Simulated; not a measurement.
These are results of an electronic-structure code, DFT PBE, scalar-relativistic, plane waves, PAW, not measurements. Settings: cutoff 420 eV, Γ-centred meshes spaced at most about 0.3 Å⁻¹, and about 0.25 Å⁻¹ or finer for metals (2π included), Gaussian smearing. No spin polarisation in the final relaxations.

These are static total energies at zero pressure.

Compare these two cells of Si2Sn3, each relaxed at this level.

A.

```
CELL_PARAMETERS angstrom
3.63241 0.00000 0.00000
-1.81620 3.14576 0.00000
0.00000 0.00000 21.00164
ATOMIC_POSITIONS crystal
Si 0.33333 0.66667 0.93399
Si 0.33333 0.66667 0.06601
Si 0.33333 0.66667 0.50000
Si 0.66667 0.33333 0.00000
Sn 0.33333 0.66667 0.71088
Sn 0.33333 0.66667 0.28912
Sn 0.66667 0.33333 0.83219
Sn 0.66667 0.33333 0.16781
Sn 0.66667 0.33333 0.41421
Sn 0.66667 0.33333 0.58579
```

B.

```
CELL_PARAMETERS angstrom
-1.67791 1.67791 10.17172
1.67791 -1.67791 10.17172
1.67791 1.67791 -10.17172
ATOMIC_POSITIONS crystal
Si 0.27175 0.27175 0.00000
Si 0.72825 0.72825 0.00000
Sn 0.87762 0.87762 0.00000
Sn 0.12238 0.12238 0.00000
Sn 0.50000 0.50000 0.00000
```

Task: Which form is favoured at zero pressure, and by what margin per atom?

Result: B is lower, by 13 meV/atom. A has space group P-6m2 (No. 187), 24.0 Å³/atom and no gap on its mesh; B has space group I4/mmm (No. 139), 22.9 Å³/atom and no gap. Counting Si atoms around Sn (those within 1.25 times the shortest such distance or 1.15 times the sum of covalent radii; the shortest distance is added where it is long for a bond; a slash parts the counts of unlike sites), A has Sn 2 from 4.4 Å/3/3+1 from 3.0 Å and B has Sn 5 from 3.0 Å/2+8 from 4.6 Å. The denser one is the lower, and pressure would at first widen the difference. Even the lower one lies +0.26 eV/atom against the reference forms of the elements (uncorrected), so neither is stable at this level. In A, Si on a site of symmetry 3m has 3 Si at 2.51 Å, 1 Si at 2.77 Å and 3 Sn at 2.99 Å; Si on a site of symmetry -6m2 has 6 Sn at 2.76 Å; Sn on its first site is surrounded by 6 Sn at 3.30–3.36 Å and 6 Sn at 3.63 Å; 3 more sites not described. In B, Si has 4 Si at 2.53 Å and 5 Sn at 3.04–3.20 Å; Sn on a site of symmetry 4mm is surrounded by 5 Si at 3.04–3.20 Å and 8 Sn at 3.36–3.44 Å; Sn on a site of symmetry 4/mmm is surrounded by 12 Sn at 3.36–3.44 Å. Both come from invented guesses. A third cell relaxed alike, in P6_3/mmc, lies 55 meV/atom below the lower of the two.

For metals, differences of a few meV/atom aren't resolved. Cells relaxed within their symmetry can be saddle points.

B is favoured over A by 13 meV/atom, but the more telling result is that both lie well above the separated elements. This fits the known near-immiscibility of silicon and tin. The two are isovalent and close in electronegativity, so mixing brings little ionic stabilisation to offset their size mismatch.

Both cells also give up the directional sp³ bonding that suits silicon. Even the Si–Si contacts of 2.51 and 2.53 Å are stretched relative to a normal single bond, and the many longer contacts point to delocalised, multicentre bonding, consistent with the missing gap. B's small advantage probably reflects its keeping all the silicon in Si–Si contact, whereas A places some of it among tin atoms only; the energies alone don't isolate this contribution.

The lower P6_3/mmc cell rules out B as the ground state at this composition. The A–B ordering also says little about metastable diamond-type Si–Sn alloys, whose tetrahedral bonding neither cell represents.

Run times: 3 of the runs behind this (PBE cell relaxation; inputs of 5 to 10 atoms) took 79 s to 5.9 min of wall time each, on one thread of AMD EPYC 9R45 (Zen 5). Launch command: `dft run input.yaml --threads 1 --pin off --max-ram 2560MiB --backend cpu --events-out ev --progress --plain --runs-dir out`. The hosts were shared, and the program was a development build.
